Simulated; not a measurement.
An input:

```yaml
crystal:
  lattice:
    - [2.7883882832, 0.0, 0.0]
    - [0.0, 2.7883882832, 0.0]
    - [0.0, 0.0, 2.7883882832]
  atoms:
    - { symbol: Ag, position: [0.0, 0.0, 0.0] }
hamiltonian:
  xc: pbe
  pseudopotentials:
    kind: paw
    paw:
      Ag: "pseudopotentials/Ag.paw"
basis:
  ecutwfc: 420
  fft_grid_basis: typed
kpoints:
  mp_grid: { grid: [13, 13, 13], shift: [0, 0, 0] }
magnetization:
  spin_polarized: false
scf:
  occupations: { method: fermi_dirac, width: 0.1 }
  lower_state_search: "off"
output:
  stress: true
  write_density: true
  write_potential: true
  elf: true
  volumetric_format: npy
```

Output

```
Engine: dft, x86_64-unknown-linux-gnu
Pseudopotentials: kind: paw
Pseudopotential: Ag, paw, valence charge 19, recommended cutoff 420 eV (normal) 
Functional definition: PBE
  parameter kappa = 0.804
  parameter beta = 0.06672455060314922
  exchange = pbe_x(kappa = kappa, mu = beta*pi^2/3)
  correlation = pbe_c(beta = beta)
Crystal: 1 atoms, lattice volume = 21.680 Å³
Basis set: ecut = 420 eV, 437 PW (Γ)
Bands: 14, of which v1, the nominal top of the filled ones, is band 10 counted from 1 (9 counted from 0)
Symmetry: 48 space group operations
Space group: Pm-3m (ITA 221), of the structure as read, at distance tolerance 2.8e-5 Å
k-points: 84 of 2197
Non-local potential: Ag, projectors of the file, l = 0: 3, l = 1: 2, l = 2: 2, l = 3: 1
PAW form: soft (Blöchl's): semilocal exchange-correlation on the pseudo side does not see the compensation charge
PAW one-centre angular grid: Ag, 590 points (default); XC on 64 Gauss nodes
Initial density: superposition of atomic densities (neutral atoms: chi_scale 0, normalization atom), corrected by the library's trained network
Initial wavefunctions: pseudopotential atomic-orbital guess
Functional: x = pbe(κ = 0.804, μ = 0.2195149727645171), c = pbe(β = 0.06672455060314922)
SCF iter   1: F=—  HF=-7590.217272 eV  |F-HF|=—  |Δ(HF+E_count)|=         —  Δρ=1.36e-3  dr2=3.77e-4  ethr=1.77e-3  ⟨swp⟩=5.0  Hψ=5858  notcnv=0
SCF iter   2: F=—  HF=-7590.217540 eV  |F-HF|=—  |Δ(HF+E_count)|=   2.68e-4  Δρ=7.05e-4  dr2=1.16e-4  ethr=1.99e-6  ⟨swp⟩=2.0  Hψ=2286  notcnv=0
SCF iter   3: F=—  HF=-7590.217581 eV  |F-HF|=—  |Δ(HF+E_count)|=   4.18e-5  Δρ=1.76e-4  dr2=8.80e-6  ethr=6.12e-7  ⟨swp⟩=1.7  Hψ=1279  notcnv=0
SCF iter   4: F=—  HF=-7590.217572 eV  |F-HF|=—  |Δ(HF+E_count)|=   9.41e-6  Δρ=9.89e-5  dr2=1.72e-6  ethr=4.63e-8  ⟨swp⟩=2.0  Hψ=1631  notcnv=0
iter 5 did not close the SCF: its close was put off for the readings that it lacked (scf_convergence_deferred on its scf_iter line)
SCF iter   5: F=-7590.217572 eV  HF=-7590.217572 eV  |F-HF|=1.34e-8  |Δ(HF+E_count)|=   3.22e-7  Δρ=1.19e-5  dr2=2.36e-8  ethr=9.03e-9  ⟨swp⟩=2.6  Hψ=1837  notcnv=0
SCF iter   6: F=-7590.217572 eV  HF=-7590.217572 eV  |F-HF|=9.09e-12  |Δ(HF+E_count)|=   1.94e-9  Δρ=1.14e-6  dr2=1.92e-10  ethr=1.24e-10  ⟨swp⟩=4.8  Hψ=5822  notcnv=0
SCF 1 converged in 6 iterations: F = -7590.217572 eV  dr2 = 1.92e-10
SCF converged after 6 iterations
Free energy (F): -7590.217572 eV
Harris-Foulkes:  -7590.217572 eV  (|F-HF|=9.09e-12)
Internal energy: -7590.207082 eV  (E = F + TS)
E sigma→0 (E₀):  -7590.212327 eV
Entropy (-TS):   -0.010489 eV (-10.489 meV/atom)
Fermi energy:    12.512962 eV
--- Per-component energies (eV) ---
  E_band       = -317.855032
  E_kinetic    = 526.834791
  E_local      = -2653.449468  (includes V_loc(G=0)·N_el)
  E_nonlocal   = 80.445580
  E_hartree    = 1187.313741
  E_xc         = -184.020643
  E_vxc        = -233.699123  (∫ρ·V_xc dr)
  E_paw        = -3902.605725  (= ΣΔE_a)
  E_vpaw       = -412.613867  (= ΣTr[D̂ρ^β])
  E_aug_tail   = 0.000303  (compensation charges beyond the density's cutoff)
  E_ewald      = -2644.725661
  E_smearing   = -0.010489  (= −TS)
  E_closure    = -0.000000  (closes the sum)
  Σ components = -7590.217572   (vs F -7590.217572, Δ=0.00e0)
--- Stress (GPa, compression-positive) ---
       -2.435449       0.000000       0.000000
        0.000000      -2.435449       0.000000
       -0.000000       0.000000      -2.435449
  P = ⅓ Tr σ = -2.4354 GPa (-24.354 kbar)
--- Band table (eV; the first three rows and the last of 84) ---
  k-point 0: bands = ["-79.0551", "-42.4710", "-42.4710", "-42.4710", "6.3718", "7.0059", "7.0059", "9.7138", "9.7138", "9.7138", "26.0776", "26.0776", "26.0776", "30.8960"]
  k-point 1: bands = ["-79.0546", "-42.4785", "-42.4705", "-42.4705", "6.4954", "7.0210", "7.0897", "9.6591", "9.6591", "9.7183", "24.8374", "26.2661", "26.2661", "30.8029"]
  k-point 2: bands = ["-79.0531", "-42.4992", "-42.4689", "-42.4689", "6.7801", "7.0630", "7.4135", "9.5111", "9.5111", "9.7308", "22.6114", "26.8117", "26.8117", "30.5402"]
  k-point 83: bands = ["-79.0268", "-42.5748", "-42.5747", "-42.5747", "7.5320", "7.5559", "7.5559", "10.3949", "10.3949", "19.9296", "20.7119", "20.7119", "22.6021", "26.3776"]
```

Command:

```sh
dft run input.yaml --threads 1 --pin off --max-ram 3584MiB --backend cpu --events-out ev --progress --plain --runs-dir out
```

On 1 thread of Intel(R) Xeon(R) Platinum 8259CL CPU @ 2.50GHz (Skylake/Cascade Lake) (shared host) this took about 2.9 s of wall time and 2.9 s of CPU time.
